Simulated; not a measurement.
## Forms of Si3Mo: one energy to predict

These are results of DFT PBE, scalar-relativistic, plane waves, PAW, not measurements. Settings: cutoff 420 eV, Γ-centred meshes spaced at most about 0.3 Å⁻¹, and about 0.25 Å⁻¹ or finer for metals (2π included), Gaussian smearing. No spin polarisation.

These are static total energies at zero pressure. Rows are sorted by volume; energies count from the lowest form computed. Coordination counts Si atoms around Mo (those within 1.25 times the shortest such distance or 1.15 times the sum of covalent radii). The table shows 5 of 10 forms computed.

| row | form | source | atoms | coordination | V (Å³/atom) | gap on mesh (eV) | ΔE (meV/atom) |
| --- | --- | --- | --- | --- | --- | --- | --- |
| 1 | TiAl3 (D0_22) type, I4/mmm | invented | 4 | Mo 12 | 13.8 | 0 | ? |
| 2 | A15 type, Pm-3n | invented | 8 | Mo 12 | 13.9 | 0 | 92 |
| 3 | Cmc2_1 | invented | 8 | Mo 9 | 14.4 | 0 | 0 |
| 4 | P4/mmm | invented | 4 | Mo 2 | 16.4 | 0 | 605 |
| 5 | R-3m | invented | 4 | Mo 6 | 26.4 | 0.35 | 574 |

The cell of row 1:

```xyz
4
Lattice="-1.8816 1.8816 3.9014 1.8816 -1.8816 3.9014 1.8816 1.8816 -3.9014" Properties=species:S:1:pos:R:3 pbc="T T T"
Si    0.0000    0.0000    3.9014
Si    1.8816    0.0000    1.9507
Si    0.0000    1.8816    1.9507
Mo    0.0000    0.0000    0.0000
```

Question: How far above the lowest form does the open row lie?

Answer: 0.32 eV/atom, which puts it above row 2 and below row 5. Counting Si atoms around Mo, row 1 has Mo 12 and the lowest form (row 3) has Mo 9. The lowest form (row 3) holds Si–Si bonds in all directions (shortest 2.54 Å); in row 1 the shortest Si–Si distance is 2.66 Å, near bonding range too.

An observed structure of this formula, if there is one, may be missing.

Kohn–Sham gaps at this level usually fall short of measured ones. Cells relaxed within their symmetry can be saddle points. Some structure types and database cells were kept out of the candidates from the start, so a known form may be missing.

Density alone does not set the order: the most compact cell, row 1, lies 0.32 eV/atom above the less dense Cmc2_1 form. Nor does the coordination count, since the A15 cell also has Mo 12 at nearly the same volume yet is much lower in energy. Electron count offers a likely reason. The TiAl3 type suits trialuminides of early transition metals, where the Fermi level falls near a pseudogap; Mo and Si both bring more valence electrons, which probably fill antibonding states in this packing. The A15 cell instead places Si on the chain sites, which Mo occupies in the known Mo3Si, and so allows directional Si–Si bonding alongside Mo d–Si p hybridisation. The gap in row 5 accompanies a very open structure and brings no energetic advantage. The ranking does not show that any Si3Mo form would survive decomposition into MoSi2 and silicon, the phases expected at this composition.
